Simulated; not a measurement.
## Is this ZnCl2 structure a true minimum?

It was reached by relaxing an invented guess, and it needn't be the stable form of this composition.

Level of theory: DFT PBE+D3(BJ), scalar-relativistic, plane waves, PAW. Cutoff 420 eV; k points 6×6×1 on the computed 6-atom cell (Γ-centred); Gaussian smearing, width 0.02 eV; no spin polarisation.

The cell below (6 atoms, layer group pmmn (No. 46)) is relaxed within its symmetry. This is a two-dimensional sheet: the third axis spans vacuum and isn't periodic.

```
Zn Cl
1.0
     3.65868    0.00000    0.00000
     0.00000    3.67415    0.00000
     0.00000    0.00000   40.41000
Zn Cl
2 4
Direct
  0.00000 0.00000 0.21752
  0.50000 0.50000 0.35164
  0.00000 0.50000 0.25134
  0.50000 0.00000 0.18335
  0.50000 0.00000 0.31783
  0.00000 0.50000 0.38582
```

For the test a repeat of it with 12 atoms (edges 7.32, 3.67 Å) was strained at random (σ = 1.5 % a component), the atoms were moved at random (σ = 0.15 Å), and all was relaxed again on a coarse 2×4×1 mesh (in the run’s order of axes) with 0.10 eV smearing, with no symmetry imposed.

Task: Is the structure stable against such a distortion?

Result: It returns, within 1 meV/atom of the unmoved cell on that mesh and with the same symmetry when read at 0.1 Å (P-1 at 0.01 Å, so small strains and shifts remain). So it is stable against the distortions that fit this cell and that this random move excites. Modes that don't fit the cell aren't tested.

Wall-clock times, where recorded: PBE+D3(BJ) single point (12 atoms), 69 s; PBE+D3(BJ) cell relaxation (2 runs, 6 to 12 atoms), 5.4 to 8.9 min each. They ran on one thread of AMD EPYC (Zen 3). Launch command: `dft run input.yaml --threads 1 --pin off --max-ram 2560MiB --backend cpu --events-out ev --progress --plain --runs-dir out`. This isn't a like-for-like benchmark. The hosts were shared, so the times are rough. The program was a development build.
